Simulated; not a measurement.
## Structures of Sr3W: which is lowest?

Plane-wave DFT with scalar-relativistic PAW potentials, cutoff 420 eV, Γ-centred meshes chosen by cell and gap, Gaussian smearing with energies taken to zero width. Every cell was relaxed (cell and atoms) in a run of its own, within the symmetry of its start. Functional: PBE.

Relaxed structures (starts from databases or built by putting these elements on another compound's sites):
A. R-3c, 8 atoms in the computed cell, a = 7.295 Å, c = 22.112 Å; sites (symmetry × multiplicity) Sr .2 × 18, W -3. × 6; start: built
B. Fm-3m, 4 atoms in the computed cell, a = 8.171 Å; sites (symmetry × multiplicity) Sr -43m × 8 + m-3m × 4, W m-3m × 4; start: built

Task: Rank them by energy. Could pressure change the order?

Result:
| structure | group | E − E(lowest) (meV/atom) | V (Å³/atom) | gap on mesh (eV) |
| --- | --- | --- | --- | --- |
| A | R-3c | 0.0 | 42.46 | 0.00 |
| B | Fm-3m | 8.3 | 34.09 | 0.00 |

A is lowest, 8 meV/atom under B. B is denser by 8.37 Å³/atom, so pressure favours it: ΔE/ΔV, with ΔE in eV and 1 eV/Å³ = 160.2 GPa, gives about 0.2 GPa for equal enthalpy if both cells were rigid, a rough figure since the two compress differently. Other structures may lie lower than all of these, and vibrations aren't counted.

Spin-orbit coupling is left out, which matters for the bands of heavy elements.

Run times: of two timed runs behind this (PBE cell relaxation; inputs of 4 to 8 atoms), the shorter took 30 s of wall time and the longer 97 s, on one thread of Arm Neoverse V2. Launch command: `dft run input.yaml --threads 1 --pin off --max-ram 2560MiB --backend cpu --events-out ev --progress --plain --runs-dir out`. The hosts were shared, so the times are rough. The program was a development build.
